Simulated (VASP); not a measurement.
BaCu:

```
Ba Cu
1.0
     0.00000    2.98757    2.98757
     2.98757    0.00000    2.98757
     2.98757    2.98757    0.00000
Ba Cu
1 1
Direct
  0.00000 0.00000 0.00000
  0.50000 0.50000 0.50000
```

The cell was built by a generator and needn't be a form met in nature.

Base run:

```yaml
Program: VASP 6.6.1
Functional: PW91
Potentials_or_basis: VASP PAW PBE potentials, release 64 (Ba_sv, Cu)
Cutoff: 520 eV
k_mesh: 8 × 8 × 8
Occupations: fermi-dirac, width 0.05 eV
Spin: no spin polarisation
```

Its results: pressure 11.8 GPa.

Question: After a change of settings the same cell gave: pressure 15.2 GPa. Which change was it?
A. functional from PW91 to SCAN; further incar settings from ALGO = Fast; EDIFF = 1e-07 to ALGO = Normal; EDIFF = 1e-07
B. functional from PW91 to PBEsol
C. functional from PW91 to r2SCAN; further incar settings from ALGO = Fast; EDIFF = 1e-07 to ALGO = Normal; EDIFF = 1e-07
D. functional from PW91 to BLYP

Answer: D.

BLYP binds less tightly than PW91, so the same cell stands under more pressure.

Caveats: the PAW data sets were made with another functional, which shifts forces and pressure a little.

Runs at the PBE level aren't shown here.

Timing: 10 timed runs behind this (inputs of 2 atoms) took 75 s to 3.6 min of wall time each (median 94 s), on one MPI rank of Intel Xeon Platinum 8488C (Sapphire Rapids). Among them: PBEsol band structure, 81 s; SCAN band structure, 3.5 min. Launch command: `mpirun -np 1 vasp_std > vasp.out`. This isn't a like-for-like benchmark. The hosts were shared with other jobs, which can slow a run.
